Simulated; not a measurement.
## Sb, fcc: geometry optimisation

These are results of DFT, RPBE, plane waves (420 eV) with PAW, scalar-relativistic, not measurements. The PAW files were generated under PBE, with cores re-solved for the functional.

k-point mesh 11×11×11, Fermi-Dirac smearing 0.1 eV, no spin polarisation. Cell and atoms relax.

Starting structure:

```yaml
crystal:
  lattice:
    - [0.0, 2.3864604735, 2.3864604735]
    - [2.3864604735, 0.0, 2.3864604735]
    - [2.3864604735, 2.3864604735, 0.0]
  atoms:
    - { symbol: Sb, position: [0.0, 0.0, 0.0] }
hamiltonian:
  xc: rpbe
  pseudopotentials:
    kind: paw
    paw:
      Sb: "pseudopotentials/Sb.paw"
basis:
  ecutwfc: 420
  fft_grid_basis: typed
kpoints:
  mp_grid: { grid: [11, 11, 11], shift: [0, 0, 0] }
magnetization:
  spin_polarized: false
scf:
  occupations: { method: fermi_dirac, width: 0.1 }
relax:
  max_steps: 60
  f_tol: 0.01
  cell: {}
output:
  write_density: true
  write_potential: true
  elf: true
  volumetric_format: npy
```

Task: What cell does the relaxation end in?

Result: Fm-3m with a = 4.825 Å; 28.08 Å³ per atom against 27.18 at the start (3.3 %).

Task: How much energy does the relaxation gain?

Result: 5.0 meV per atom.

Path of the relaxation (the plane waves are chosen anew near the end, which can shift the energy a little):

```csv
step,E − E(final) (meV/atom),V (Å³/atom),P (GPa),max force (eV/Å)
0,5.01,27.183,1.89,0.000
1,0.67,28.327,-0.50,0.000
2,0.20,28.080,-0.03,0.000
3,0.00,28.080,-0.04,0.000
```

Timing: the RPBE relaxation behind this took 3.5 s of wall time on 2 threads (processor not recorded). The program was a development build.
